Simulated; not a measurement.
# Hf: the change of energy above lowest point and pressure with volume per atom

Results calculated with a development build, not measured. Equation of state of a cubic crystal from periodic Kohn-Sham density functional theory without spin; pressure corrected for the finite basis.

Cell of the first row (space group Fm-3m, No. 225):
```
Hf
1.0
      0.0000     2.1971     2.1971
      2.1971     0.0000     2.1971
      2.1971     2.1971     0.0000
Hf
1
Direct
  0.00000 0.00000 0.00000
```

Settings of every row: formula Hf; structure type fcc; functional PBE; spin treatment none; k mesh 21x21x21; occupation method fermi-dirac; occupation width 0.061225619 eV; wave cutoff 420 eV; datasets soft-1 PAW; density cutoff ratio 4.

Limits: a cubic model structure, not a phase known at ambient conditions; no spin-orbit coupling, which can matter with elements this heavy.

```
row  volume per atom (Å³)  energy above lowest point (meV/atom)  pressure (GPa)
  1                21.213                                    28           6.947
  2                21.664                                 12.03           4.421
  3                22.115                                  2.89           2.103
  4                22.567                                     0          -0.023
  5                23.018                                  2.85           -1.97
  6                23.469                                     ?               ?
  7                23.921                                 23.86          -5.391
```

Question: what energy above lowest point and pressure should row 6 give?

Worked fit of energy above lowest point. Take u = (V_r/V)^(2/3) − 1 with V_r = 22.341 Å³ an atom, which is twice the finite (Eulerian) strain; such expansions in the strain, on which the Birch-Murnaghan equation of state is built, carry the rest volume and the bulk modulus. The shown rows have u = 0.03514, 0.02073, 0.0068, -0.00669, -0.01971, -0.04453. Least squares give energy above lowest point = 0.693 + 212.47 × u + 16237.8 × u² − 4867 × u³ meV/atom; a parabola predicts inner rows, each left out in turn, worse (root mean square 0.097 against 0.0038 meV/atom). All shown rows lie on it to the printed digit. Its lowest point lies at u = -0.0065, or V = 22.56 Å³ an atom, and the curvature there gives the bulk modulus at fixed shape and fractions, B = (4/9)(1 + u)² E″(u)/V = 102 GPa. The withheld row has u = -0.0323, so the fit gives 0.693 + 212.47 × (-0.0323) + 16237.8 × (-0.0323)² − 4867 × (-0.0323)³ = 10.93 meV/atom.

The calculation gave 10.95 meV/atom. The fit lies 0.02 meV/atom (0.071 % of the column's range) below it; its largest miss of a shown row is 0.00 meV/atom.

Worked fit of pressure. Take u = (V_r/V)^(2/3) − 1 with V_r = 22.341 Å³ an atom, which is twice the finite (Eulerian) strain; such expansions in the strain, on which the Birch-Murnaghan equation of state is built, carry the rest volume and the bulk modulus. The shown rows have u = 0.03514, 0.02073, 0.0068, -0.00669, -0.01971, -0.04453. Least squares give pressure = 1.0171 + 157.669 × u + 312.61 × u² + 80 × u³ GPa; a parabola predicts inner rows, each left out in turn, worse (root mean square 0.0018 against 0.0011 GPa). The rows lie off it by 0.000, 0.000, -0.001, 0.001, 0.000, 0.000. The pressure vanishes at u = -0.0065, or V = 22.56 Å³ an atom, and there the bulk modulus at fixed shape and fractions is B = −V dP/dV = (2/3)(1 + u) dP/du = 102 GPa. The withheld row has u = -0.0323, so the fit gives 1.0171 + 157.669 × (-0.0323) + 312.61 × (-0.0323)² + 80 × (-0.0323)³ = -3.752 GPa.

The calculation gave -3.755 GPa. The fit lies 0.003 GPa (0.024 % of the column's range) above it; its largest miss of a shown row is 0.001 GPa.
